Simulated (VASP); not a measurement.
# MgTe in VASP 6.6.1, single-point calculation

INCAR

```
LREAL = .FALSE.
EDIFF = 1E-7
SIGMA = 0.02
NELM = 88
LASPH = .TRUE.
IBRION = -1
MAGMOM = 3 3
ISMEAR = -1
ISPIN = 2
ISIF = 2
METAGGA = MBJ
NSW = 0
NBANDS = 11
PREC = Accurate
LCHARG = .FALSE.
LWAVE = .FALSE.
ENCUT = 520
```

KPOINTS

```
KPOINTS created by Atomic Simulation Environment
0
Gamma
8 8 8
0 0 0
```

POSCAR

```
Mg Te
 1.0000000000000000
     0.0000000000000000    3.0200353429000000    2.9497061547999999
     3.0200353429000000    0.0000000000000000    2.9497061547999999
     3.0200353429000000    3.0200353429000000    0.0000000000000000
 Mg  Te
   1   1
Cartesian
  0.0000000000000000  0.0000000000000000  0.0000000000000000
  3.0200353428999995  3.0200353428999995  2.9497061547999999
```

The recommended PBE PAW datasets give the neutral cell 8 valence electrons.

Command

```
mpirun -np 1 vasp_std
```

OSZICAR

```
N       E                     dE             d eps       ncg     rms          rms(c)
DAV:   1     0.402777343769E+03    0.40278E+03   -0.33301E+03  2604   0.590E+02
DAV:   2     0.373539642498E+03   -0.29238E+02   -0.28314E+02  3299   0.945E+01
DAV:   3     0.372228003232E+03   -0.13116E+01   -0.12877E+01  3351   0.209E+01
DAV:   4     0.372199458924E+03   -0.28544E-01   -0.28289E-01  3415   0.286E+00
DAV:   5     0.372198875731E+03   -0.58319E-03   -0.58318E-03  3357   0.376E-01    0.159E+01
DAV:   6     0.363647587501E+03   -0.85513E+01   -0.54459E+01  2689   0.847E+01    0.124E+01
DAV:   7     0.353207095250E+03   -0.10440E+02   -0.52577E+01  2737   0.332E+01    0.309E+00
DAV:   8     0.344261355496E+03   -0.89457E+01   -0.83279E+00  2873   0.136E+01    0.560E+00
DAV:   9     0.344659510513E+03    0.39816E+00   -0.93781E-01  2784   0.406E+00    0.480E+00
DAV:  10     0.344828047751E+03    0.16854E+00   -0.65833E-02  2980   0.113E+00    0.462E+00
...
DAV:  37     0.344970895483E+03   -0.21634E-04   -0.97232E-10  1325   0.142E-04    0.182E-04
DAV:  38     0.344970914870E+03    0.19387E-04   -0.13369E-09  1325   0.143E-04    0.268E-05
DAV:  39     0.344970910603E+03   -0.42666E-05   -0.66868E-10  1325   0.116E-04    0.863E-05
DAV:  40     0.344970916650E+03    0.60467E-05   -0.73278E-11  1319   0.378E-05    0.365E-05
DAV:  41     0.344970917460E+03    0.80958E-06   -0.12323E-11  1325   0.176E-05    0.286E-05
DAV:  42     0.344970919680E+03    0.22206E-05   -0.61350E-12  1325   0.139E-05    0.111E-05
DAV:  43     0.344970921345E+03    0.16644E-05   -0.37285E-12  1316   0.114E-05    0.222E-06
DAV:  44     0.344970921228E+03   -0.11642E-06   -0.17906E-12  1316   0.703E-06    0.244E-06
DAV:  45     0.344970921276E+03    0.47477E-07   -0.83864E-13  1316   0.369E-06
   1 F= 0.34497092E+03 E0= 0.34497092E+03  d E =-.105247E-11  mag=    -0.0000
```

Standard output (part)

```
POSCAR found type information on POSCAR MgTe
 POSCAR found :  2 types and       2 ions
 LDA part: xc-table for (None), standard interpolation
 POSCAR, INCAR and KPOINTS ok, starting setup
 WAVECAR not read
 entering main loop
```

It converged. Results: magnetic moment of the cell 0.00 μB.

The MBJ potential has no energy functional, so only its levels carry meaning.

On sound settings PBE gives a gap of 0.30 eV on its mesh and a pressure of -0.4 GPa for the intended cell.

The run took about 2.8 min on one core of a shared host (Intel Xeon Platinum 8488C) and held 0.26 GiB at most.
